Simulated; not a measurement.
**BaCdCl4 (I-42m) at 4 levels of theory**

One geometry, relaxed with PBE; plane waves with PAW potentials, scalar-relativistic unless the row names spin-orbit coupling. No spin polarisation but for the spin–orbit row. Gaps are the least over mesh and band path; pressure is positive in compression, and isn't given for hybrids.

```
CELL_PARAMETERS angstrom
-3.47116 3.47116 4.01386
3.47116 -3.47116 4.01386
3.47116 3.47116 -4.01386
ATOMIC_POSITIONS crystal
Ba 0.50000 0.50000 0.00000
Cd 0.00000 0.00000 0.00000
Cl 0.97965 0.38853 0.00000
Cl 0.38853 0.97965 0.00000
Cl 0.61147 0.61147 0.59112
Cl 0.02035 0.02035 0.40888
```

| level | cutoff (eV) | k mesh | gap (eV) | pressure (GPa) |
| --- | --- | --- | --- | --- |
| PBE | 420 | 6×6×6 | 3.71 | 0.0 |
| r2SCAN | 500 | 6×6×6 | 4.30 | -0.8 |
| HSE06 | 420 | 4×4×4 | 5.13 | - |
| PBE with spin-orbit coupling | 420 | 6×6×6 | 3.71 | 0.0 |

Spin-orbit coupling matters for the bands of heavy elements and enters only rows that name it.

The cell was found from a structure generator's guess, not taken from experiment.

Time and hardware: 6 of the runs behind this (inputs of 6 atoms) took 36 s to 19 min of wall time each (median 3 min), on one thread of Arm Neoverse V2. The hosts were shared, and the program was a development build.
